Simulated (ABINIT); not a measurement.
Write the native input for ABINIT 10.8.3 (patched build) that does the following.

```
Task                 : relaxation of the atoms
Functional           : PBE
Dispersion           : D3
Potentials or basis  : JTH PAW PBE v2.0
Cutoff               : 517 eV
k mesh               : 10 × 10 × 1
Occupations          : fermi-dirac, width 0.05 eV
Spin                 : no spin polarisation
Most SCF steps       : 120
Optimiser (ionmov)   : 2
Force stop (Ha/bohr) : 0.0002
Fine-grid cutoff     : 1034.03 eV
```

Mo2C, a sheet with vacuum:

```
Mo C
1.0
     2.99508    0.00000    0.00000
    -1.49754    2.59381    0.00000
     0.00000    0.00000   28.28305
Mo C
2 1
Direct
  0.33333 0.66667 0.25937
  0.66667 0.33333 0.34170
  0.00000 0.00000 0.30053
```

The cell was built by a generator and needn't be a form met in nature.

The input as run:

run.abi

```
# Pseudopotentials
pp_dirpath "./"
pseudos "Mo.GGA_PBE-JTH.xml, C.GGA_PBE-JTH.xml"

# Structure
acell 5.6598809213 5.659872139 53.4472184691
rprim
     1.0000000000     0.0000000000     0.0000000000
    -0.5000007758     0.8660249559     0.0000000000
     0.0000000000     0.0000000000     1.0000000000
ntypat 2
znucl 42 6
natom 3
typat 1 1 2
xred
     0.3333300000     0.6666700000     0.2593700000
     0.6666700000     0.3333300000     0.3417000000
     0.0000000000     0.0000000000     0.3005300000
chkprim 0
chksymtnons 0
tolsym 1.0e-6

# Plane-wave basis
ecut 19.0
pawecutdg 38.0
pawxcdev 0
pawovlp -1

# k points
kptopt 1
ngkpt 10 10 1
nshiftk 1
shiftk 0.0 0.0 0.0

# Exchange and correlation
ixc 11
vdw_xc 6

# Bands and occupations
nband 20
occopt 3
tsmear 0.05 eV

# SCF cycle
nstep 120
tolvrs 1.0e-9

# Output
iomode 3
prtwf 0
prtden 0
prteig 0
prtebands 0
enunit 1
prtvol 2

# Relaxation
ionmov 2
ntime 60
tolmxf 0.0002
```

Potentials or basis: JTH PAW PBE v2.0.

Command:

```bash
$ mpirun --bind-to none -np 4 abinit run.abi > log 2>&1
```

Results of the run:

```
Energy gained by relaxing                             : 0.1 meV/atom
Ionic steps                                           : 3
Largest force after relaxing                          : 0.003 eV/Å
Band gap on the k mesh                                : none (metal or under the smearing width)
Valence electrons inside the program's atomic spheres : Mo 11.30, 11.29; C 2.51
```

It took 6.7 min on 4 MPI ranks on Arm Neoverse V1 (shared host), peak memory 0.84 GiB a rank.
